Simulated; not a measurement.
Structures of Zr3B2: which is lowest?

Plane-wave DFT with scalar-relativistic PAW potentials, cutoff 420 eV, Γ-centred meshes chosen by cell and gap, Gaussian smearing with energies taken to zero width. Every cell was relaxed (cell and atoms) in a run of its own, within the symmetry of its start. Functional: PBE.

Relaxed structures (starts from databases or built by putting these elements on another compound's sites):
A. R32, 5 atoms in the computed cell, a = 5.874 Å, c = 8.970 Å; sites (symmetry × multiplicity) Zr .2 × 9, B 3. × 6; start: built
B. R-3m, 5 atoms in the computed cell, a = 3.435 Å, c = 25.502 Å; sites (symmetry × multiplicity) Zr -3m × 3 + 3m × 6, B 3m × 6; start: built
C. P-3m1, 5 atoms in the computed cell, a = 3.502 Å, c = 8.015 Å; sites (symmetry × multiplicity) Zr -3m. × 1 + 3m. × 2, B 3m. × 2; start: built

Problem. Rank them by energy. Could pressure change the order?

Solution.
| structure | group | E − E(lowest) (meV/atom) | V (Å³/atom) | gap on mesh (eV) |
| --- | --- | --- | --- | --- |
| C | P-3m1 | 0.0 | 17.03 | 0.00 |
| B | R-3m | 60 | 17.38 | 0.00 |
| A | R32 | 466 | 17.87 | 0.00 |

C is lowest, 60 meV/atom under B. The lowest is also the densest of these, so pressure wouldn't bring one of the others in at first order. Other structures may lie lower than all of these, and vibrations aren't counted.

Cost: 3 timed runs behind this (PBE cell relaxation; inputs of 5 atoms) took 2.1 to 6.1 min of wall time each, on one thread (processor not recorded). Launch command: `dft run input.yaml --threads 1 --pin off --max-ram 2560MiB --backend cpu --events-out ev --progress --plain --runs-dir out`. The program was a development build.
